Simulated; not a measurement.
All numbers below come from an electronic-structure code, DFT PBE, scalar-relativistic, plane waves, PAW. All cells share a 420 eV cutoff and Γ-centred k meshes spaced at most about 0.3 Å⁻¹ (about 0.25 or finer for metals, 2π included). No spin polarisation.

Temperature and zero-point effects are left out.

Compare these two cells of Zr₄ScO, each relaxed at this level.

A.

Space group Pmmm (No. 47). a = 3.079 Å, b = 5.837 Å, c = 7.746 Å, α = 90.00°, β = 90.00°, γ = 90.00°
```
atom  site  symmetry       x       y       z
  Zr    2s       mm2  0.5000  0.0000  0.6799
  Zr    2t       mm2  0.5000  0.5000  0.3030
  Sc    1a       mmm  0.0000  0.0000  0.0000
   O    1g       mmm  0.0000  0.5000  0.5000
```

B.

Space group F-43m (No. 216). a = 8.984 Å, b = 8.984 Å, c = 8.984 Å, α = 90.00°, β = 90.00°, γ = 90.00°
```json
{"atom": "Zr", "site": "16e", "symmetry": ".3m", "x": "0.6160", "y": "0.1160", "z": "0.8840"}
{"atom": "Sc", "site": "4d", "symmetry": "-43m", "x": "0.2500", "y": "0.2500", "z": "0.7500"}
{"atom": "O", "site": "4c", "symmetry": "-43m", "x": "0.2500", "y": "0.2500", "z": "0.2500"}
```

Question: Which would you expect to be lower, and how large is the difference?

Answer: A is lower, by 141 meV/atom. A has space group Pmmm (No. 47), 23.2 Å³/atom and no gap on its mesh; B has space group F-43m (No. 216), 30.2 Å³/atom and no gap. The denser one is the lower, and pressure would at first widen the difference. In A, around Zr on its first site lie 5 Zr at 2.79–3.08 Å and 2 Sc at 2.92 Å; Sc has 4 Zr at 2.92 Å and 2 Sc at 3.08 Å; around O lie 4 Zr at 2.17 Å; 1 more site not described. In B, Zr has 1 O at 2.08 Å, 3 Zr at 2.95 Å, 3 Zr at 3.40 Å and 3 Sc at 3.70 Å; Sc is surrounded by 12 Zr at 3.70 Å; around O lie 4 Zr at 2.08 Å. Both come from invented guesses. The lowest form computed isn't among them: it has space group P4/mmm (No. 123), 19.4 Å³/atom and lies 0.43 eV/atom below the best shown.

A magnetic state wasn't ruled out in cells without spin, among them Pmmm, F-43m. Cells relaxed within their symmetry can be saddle points. Some candidate types were left out of the draw beforehand, so a known form may be missing.
